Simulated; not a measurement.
# MnFe (element-swapped structure): how the settings move a single-point run

Aim: see which settings change the result for MnFe (element-swapped structure), by how much, and at what cost.

Computed with an electronic-structure code (reference: DFT PBEsol, plane waves, PAW, scalar-relativistic, no spin polarisation, unless a step's input says otherwise).

1 further run of the same task is left out (for a known fault of the program).

**1. Starting point**

The structure is tetragonal, space group P4/mmm (No. 123). The conventional cell has a = 2.745 Å, b = 2.745 Å, c = 3.517 Å, α = 90.00°, β = 90.00°, γ = 90.00°. Mn (site symmetry 4/mmm) has 8 Fe at 2.62 Å and 4 Mn at 2.75 Å as nearest neighbours. Fe (site symmetry 4/mmm) is surrounded by 8 Mn at 2.62 Å and 4 Fe at 2.75 Å.

Structure file:

```xyz
4
Lattice="3.8825 0.0000 0.0000 0.0000 3.8825 0.0000 0.0000 0.0000 3.5170" Properties=species:S:1:pos:R:3 pbc="T T T"
Mn    1.9412    1.9412    0.0000
Fe    0.0000    1.9412    1.7585
Fe    1.9412    0.0000    1.7585
Mn    0.0000    0.0000    0.0000
```

**2. Reference**

Contents of input.yaml:

```yaml
crystal:
  lattice:
    - [3.882487, 0.0, 0.0]
    - [0.0, 3.882487, 0.0]
    - [0.0, 0.0, 3.516961]
  atoms:
    - { symbol: Mn, position: [0.5, 0.5, 0.0] }
    - { symbol: Fe, position: [0.0, 0.5, 0.5] }
    - { symbol: Fe, position: [0.5, 0.0, 0.5] }
    - { symbol: Mn, position: [0.0, 0.0, 0.0] }
  symmetry: { tolerance: 0.0003 }
kpoints:
  mp_grid: { grid: [5, 5, 5], shift: [0, 0, 0] }
magnetization:
  spin_polarized: false
scf:
  occupations: { method: fermi_dirac, width: 0.0386 }
hamiltonian:
  pseudopotentials: { kind: paw }
  xc: pbesol
basis:
  ecutwfc: 420
output:
  forces: true
  stress: true
  eigenvalues: true
  write_density: true
  write_potential: true
  elf: true
  volumetric_format: npy
```

The run is started by

```bash
$ dft run input.yaml --threads 1 --pin off --max-ram 2560MiB --backend cpu --events-out ev --progress --plain --runs-dir out
```

**3. Variant: chi_scale 0.0**

input.yaml, as its differences from that of step 2:

```diff
@@ -17,2 +17,3 @@
   occupations: { method: fermi_dirac, width: 0.0386 }
+  initial_density: { chi_scale: 0.0 }
 hamiltonian:
@@ -26,5 +27 @@
   eigenvalues: true
-  write_density: true
-  write_potential: true
-  elf: true
-  volumetric_format: npy
```

**4. Changed: dr2_threshold 1.0e-05**

input.yaml, as its differences from that of step 2:

```diff
@@ -17,2 +17,3 @@
   occupations: { method: fermi_dirac, width: 0.0386 }
+  convergence: { dr2_threshold: 1.0e-05 }
 hamiltonian:
@@ -26,5 +27 @@
   eigenvalues: true
-  write_density: true
-  write_potential: true
-  elf: true
-  volumetric_format: npy
```

**5. Changed: lower_state_search off, hubbard.sites [{species: Fe, l: d, u_eff: 4.0}], hubbard.double_counting fll**

input.yaml, as its differences from that of step 2:

```diff
@@ -17,2 +17,3 @@
   occupations: { method: fermi_dirac, width: 0.0386 }
+  lower_state_search: "off"
 hamiltonian:
@@ -20,2 +21,3 @@
   xc: pbesol
+  hubbard: { sites: [{ species: Fe, l: d, u_eff: 4.0 }], double_counting: fll }
 basis:
```

**Question.** What will these runs give? Wanted: for each run, ending; energy change; pressure; gap; force.

As calculated:

| run | ending | energy change | pressure (GPa) | gap (eV) | force (eV/Å) | cycles | time |
| --- | --- | --- | --- | --- | --- | --- | --- |
| reference | converged | 0 | -46.0 | 0.00 | 0.00 | 8 | 3.1 s |
| 1: chi_scale 0.0 | converged | 0.0 meV/atom | -46.0 | 0.00 | 0.00 | 10 | 2.7 s |
| 2: dr2_threshold 1.0e-05 | converged | 0.0 meV/atom | -46.0 | 0.00 | 0.00 | 6 | 2.4 s |
| 3: lower_state_search off, hubbard.sites [{species: Fe, l: d, u_eff: 4.0}], hubbard.double_counting fll | converged | +2.09 eV/atom (U changed: no physical gain or loss) | -43.0 | 0.00 | 0.00 | 20 | 6.7 s |

Times don't compare one to one where runs were asked for different outputs or read a saved state (see the inputs); cycles may leave out searches for a lower state.

Residual by cycle in the longest SCF loop of each run; runs are numbered as in the table. The quantity is the density residual dr2, in eV.

| cycle | reference | run 1 | run 2 | run 3 |
| --- | --- | --- | --- | --- |
| 1 | 0.183 | 14.8 | 0.183 | 41.2 |
| 3 | 0.0036 | 0.0789 | 0.0036 | 9.93 |
| 4 | 3.0e-5 | 0.00598 | 3.0e-5 | 0.493 |
| 6 | 1.2e-6 | 8.2e-4 | 1.2e-6 | 1.82 |
| 8 | 3.8e-8 | 2.5e-6 | - | 0.233 |
| 10 | - | 4.4e-8 | - | 0.215 |
| 11 | - | - | - | 0.0854 |
| 13 | - | - | - | 0.119 |
| 15 | - | - | - | 0.00539 |
| 17 | - | - | - | 1.4e-4 |
| 18 | - | - | - | 8.8e-7 |
| 20 | - | - | - | 2.7e-8 |

**Reading.** Of the converged runs whose energies compare with the reference's, none moves it noticeably. A changed U is a change of model: its shifts are not errors of convergence. The structure is not at rest: the sound run finds -46 GPa, so these are no properties of the relaxed crystal. The reference leaves spin out although Fe and Mn can carry a moment, so its state need not be the lowest.

The reference is no final answer either: its mesh is coarse for a cell with so small a gap or none; the structure is made up and not relaxed.

Time and hardware: 4 timed runs behind this (inputs of 4 atoms) needed 2.4 to 6.7 s of wall time each, on one thread of Intel Xeon Platinum 8259CL (Skylake/Cascade Lake). The hosts were shared, and the program was a development build.
